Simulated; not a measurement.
Antifluorite Mg2Ge, relaxed with r2SCAN in a PAW code. The symmetry is Fm-3m (No. 225, cubic); a = 6.366 Å in the conventional setting, 21.50 Å³ an atom. Around Ge lie 8 Mg at 2.76 Å; around Mg lie 4 Ge at 2.76 Å.

The axes x, y and z are those of this cell:
```
CELL_PARAMETERS angstrom
0.00000 3.18310 3.18310
3.18310 0.00000 3.18310
3.18310 3.18310 0.00000
ATOMIC_POSITIONS crystal
Ge 0.00000 0.00000 0.00000
Mg 0.25000 0.25000 0.25000
Mg 0.75000 0.75000 0.75000
```

Unstrained: With r2SCAN the valence top lies at Γ and the conduction bottom at X, 0.438 eV higher; the smallest vertical gap, at Γ, is 1.669 eV. HSE06 gives an indirect gap of 0.512 eV, from Γ to X; the least direct gap is 1.752 eV at Γ. Meshes: r2SCAN 8×8×8, HSE06 6×6×6. Strains are changes of length per length, and xy shears are angles. After each strain the atoms were relaxed again with r2SCAN within the symmetry that the strain leaves, so tilts or polar shifts that break it weren't tested; points keep the names that they have in the unstrained zone. No spin polarisation and no zero-point or thermal motion.

**Question.** One strain changed the r2SCAN stress by xx -2.32, yy -2.32, zz -2.32, xy -1.31, xz -1.31, yz -1.31 GPa (compression positive) and the gap by -0.125 eV (r2SCAN), -0.130 eV (HSE06). Which kind of strain was it, and roughly how large?

**Answer.** Uniaxial +5.0 % along [111], other directions held. The pattern of the stress gives the kind; the size needs the stiffness, so it is an estimate.

**Question.** One strain changed the r2SCAN stress by xx -5.17, yy -5.17, zz -5.17 GPa (compression positive) and the gap by +0.079 eV (r2SCAN), +0.071 eV (HSE06). Which kind of strain was it, and roughly how large?

**Answer.** Isotropic +4.0 % on every length. The pattern of the stress gives the kind; the size needs the stiffness, so it is an estimate.

**Question.** Apply epitaxial -1.5 % in the xy plane, free normal strain +0.53 %. How far does the gap move, against the unstrained cell?

**Answer.** r2SCAN: the gap goes from 0.438 to 0.354 eV (-0.084 eV); with r2SCAN the top three valence levels at Γ, degenerate before, become 2+1 from the top over 100 meV. HSE06: the gap goes from 0.512 to 0.430 eV (-0.082 eV). The r2SCAN energy rises by 4.4 meV an atom.

**Question.** Apply xy shear, engineering strain (angle) -3.0 %. How far does the gap move, against the unstrained cell?

**Answer.** r2SCAN: the gap goes from 0.438 to 0.282 eV (-0.156 eV); the X points, equivalent before, split by 68 meV, and the conduction bottom lies at those like (1/2, 1/2, 0); with r2SCAN the top three valence levels at Γ, degenerate before, become 1+1+1 from the top over 168 meV. HSE06: the gap goes from 0.512 to 0.356 eV (-0.156 eV); the X points, equivalent before, split by 72 meV, and the conduction bottom lies at those like (1/2, 1/2, 0). The r2SCAN energy rises by 2.9 meV an atom.

**Question.** One strain changed the r2SCAN stress by xx +0.94, yy +0.94, zz +0.94, xy -0.47, xz -0.47, yz -0.47 GPa (compression positive) and the gap by -0.048 eV (r2SCAN), -0.046 eV (HSE06). Which kind of strain was it, and roughly how large?

**Answer.** Epitaxial -1.0 % in the plane normal to [111], free normal strain +0.39 %. The pattern of the stress gives the kind; the size needs the stiffness, so it is an estimate.

Spin-orbit coupling is left out.

The meshes of the hybrids are coarse, so their gaps aren't converged to the digits shown.

The splittings at Γ are without spin-orbit coupling, which regroups them where it is of like size or larger.

Wall-clock times with 3 atoms in the input: r2SCAN single point (6 runs), 1.4 to 3.4 s each; HSE06 single point (6 runs), 25 to 38 s each. They ran on 4 threads of Intel Xeon 6975P-C (Granite Rapids). Launch command: `dft run input.yaml --threads 4 --pin off --max-ram 4608MiB --backend cpu --events-out ev --progress --plain --runs-dir out`. Each time covers all that its run computed. The hosts were shared with other jobs. The program was a development build.
